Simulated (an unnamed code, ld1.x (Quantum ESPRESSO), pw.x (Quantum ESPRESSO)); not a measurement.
**From atom to crystal: TM potential for Ta (Z = 73)**

* Element: tantalum (Ta)
* Generator: ld1.x (Quantum ESPRESSO) 7.5
* Type: norm-conserving Troullier–Martins (Kleinman–Bylander form)
* Functional: PBEsol
* Relativity: scalar-relativistic
* Frozen core: [Xe] 4f14
* Valence charge: 5
* Reference configuration: 5d3 6s1 6p1
* Partial waves: 6s (bound): rc 2.75 bohr; 6p (bound): rc 3.85 bohr; 5d (bound): rc 1.50 bohr
* Local potential: all-electron potential smoothed inside 1.75 bohr (lloc = -2)
* Core correction: none

Crystal test: fcc Ta in pw.x 7.5, no spin, 14³ k-points, Fermi–Dirac smearing 0.01 Ry, cutoffs 45/180 Ry. The reference is all-electron LAPW (unnamed code) with the same functional, mesh and smearing; V0 and B0 come from Birch–Murnaghan fits to the pressures at five volumes. Errors are pseudo minus all-electron; Δ is the rms difference of the E(V) curves that follow from these fits, minima aligned, over ±6 % about the mean V0. Mesh and smearing are coarse, so the numbers serve the comparison and aren't converged zero-temperature values; the lattice is a test structure that the element need not adopt.

All-electron: a0 = 4.177 Å (V0 = 18.22 Å³/atom), B0 = 198.7 GPa.

Problem. How far does the potential miss the all-electron equation of state?

Solution. mean pressure error (GPa): +58.23. The pressure does not cross zero within the volumes sampled, so no fit is given. The largest radius (3.85 bohr) exceeds half the bond length (2.79 bohr), so the spheres overlap, which is one possible source of error among others. This is a poor potential for the solid. Note: ghost state, extra bound levels that the all-electron valence spectrum of the same l lacks: s at -20.3 eV. A true bound ghost makes a file unfit for plane-wave use. The logarithmic derivative shows an extra or strongly shifted pseudo pole above the reference energy (p near 0.31 Ry).

| V (Å³/atom) | P all-electron (GPa) | P pseudo (GPa) |
| --- | --- | --- |
| 17.367 | 10.42 | 67.98 |
| 17.824 | 4.57 | 62.73 |
| 18.281 | -0.64 | 57.86 |
| 18.738 | -5.27 | 53.29 |
| 19.195 | -9.40 | 48.96 |

Problem. At the middle volume, how do free energy and pressure move when the wave cutoff is lowered (ecutrho kept at four times it)?

Solution.

```json
{"cutoff (Ry)": "20", "shift of F (meV/atom)": "+180.9", "shift of P (GPa)": "-3.69"}
{"cutoff (Ry)": "27", "shift of F (meV/atom)": "+66.6", "shift of P (GPa)": "-1.49"}
{"cutoff (Ry)": "36", "shift of F (meV/atom)": "+12.3", "shift of P (GPa)": "-0.47"}
```

Input at the middle volume:

```
&control
  calculation='scf', prefix='x', pseudo_dir='./', outdir='./tmp', tstress=.true., disk_io='none'
/
&system
  ibrav=0, nat=1, ntyp=1, ecutwfc=45, ecutrho=180, nbnd=9,
  occupations='smearing', smearing='fd', degauss=0.01
/
&electrons
  conv_thr=1e-09, mixing_beta=0.4, electron_maxstep=70
/
ATOMIC_SPECIES
Ta 1.0 Ta.UPF
CELL_PARAMETERS angstrom
  0.00000000 2.09085212 2.09085212
  2.09085212 0.00000000 2.09085212
  2.09085212 2.09085212 0.00000000
ATOMIC_POSITIONS crystal
Ta 0.0000 0.0000 0.0000
K_POINTS automatic
14 14 14 0 0 0
```

```bash
pw.x < Ta.scf.in > Ta.scf.out
```

Lines of the output:

```
Message from routine setup:
     using ibrav=0 with symmetry is DISCOURAGED, use correct ibrav instead
     lattice parameter (alat)  =       5.5878  a.u.
     unit-cell volume          =     123.3663 (a.u.)^3
     number of electrons       =         5.00
     number of Kohn-Sham states=            9
     kinetic-energy cutoff     =      45.0000  Ry
     charge density cutoff     =     180.0000  Ry
     scf convergence threshold =      1.0E-09
     Exchange-correlation= PBESOL
     number of k points=   104  Fermi-Dirac smearing, width (Ry)=  0.0100
     iteration #  1     ecut=    45.00 Ry     beta= 0.40
     total energy              =     -11.47472252 Ry
     estimated scf accuracy    <       2.12342294 Ry
     iteration #  2     ecut=    45.00 Ry     beta= 0.40
     total energy              =     -11.07590807 Ry
     estimated scf accuracy    <       0.70781115 Ry
     iteration #  3     ecut=    45.00 Ry     beta= 0.40
     total energy              =     -10.70741983 Ry
     estimated scf accuracy    <       2.85461430 Ry
     iteration #  4     ecut=    45.00 Ry     beta= 0.40
     total energy              =     -11.22687244 Ry
     estimated scf accuracy    <       0.42718800 Ry
     iteration #  5     ecut=    45.00 Ry     beta= 0.40
     total energy              =     -11.26946804 Ry
     estimated scf accuracy    <       0.03054858 Ry
     iteration #  6     ecut=    45.00 Ry     beta= 0.40
     total energy              =     -11.23558984 Ry
     estimated scf accuracy    <       0.12878678 Ry
     iteration #  7     ecut=    45.00 Ry     beta= 0.40
     total energy              =     -11.23364277 Ry
     estimated scf accuracy    <       0.10162285 Ry
     iteration #  8     ecut=    45.00 Ry     beta= 0.40
     total energy              =     -11.12580826 Ry
     estimated scf accuracy    <       0.31867090 Ry
     [... 29 iterations left out ...]
     iteration # 38     ecut=    45.00 Ry     beta= 0.40
     total energy              =     -11.26189742 Ry
     estimated scf accuracy    <       0.00502590 Ry
     iteration # 39     ecut=    45.00 Ry     beta= 0.40
     total energy              =     -11.26223084 Ry
     estimated scf accuracy    <       0.00000095 Ry
     iteration # 40     ecut=    45.00 Ry     beta= 0.40
     total energy              =     -11.26223087 Ry
     estimated scf accuracy    <       0.00000243 Ry
     iteration # 41     ecut=    45.00 Ry     beta= 0.40
     total energy              =     -11.26223108 Ry
     estimated scf accuracy    <       0.00000036 Ry
     iteration # 42     ecut=    45.00 Ry     beta= 0.40
     total energy              =     -11.26223112 Ry
     estimated scf accuracy    <       0.00000049 Ry
     iteration # 43     ecut=    45.00 Ry     beta= 0.40
     total energy              =     -11.26223115 Ry
     estimated scf accuracy    <          1.9E-09 Ry
     iteration # 44     ecut=    45.00 Ry     beta= 0.40
     total energy              =     -11.26223115 Ry
     estimated scf accuracy    <          1.9E-09 Ry
     iteration # 45     ecut=    45.00 Ry     beta= 0.40
     the Fermi energy is    11.4645 ev
!    total energy              =     -11.26223115 Ry
     estimated scf accuracy    <          1.7E-11 Ry
     smearing contrib. (-TS)   =      -0.01372549 Ry
     The total energy is F=E-TS. E is the sum of the following terms:
     one-electron contribution =       5.61399111 Ry
     hartree contribution      =       1.33261833 Ry
     xc contribution           =      -3.69023623 Ry
     ewald contribution        =     -14.50487887 Ry
     convergence has been achieved in  45 iterations
          total   stress  (Ry/bohr**3)                   (kbar)     P=      578.60
     Message from routine punch:
     Nothing written, as per user request (disk_io='none')
```

The run at the middle volume (104 k-points, 45 iterations) took about 32 s on one core of a shared host (Neoverse-V1, 32 threads, 247 GiB, load 12).
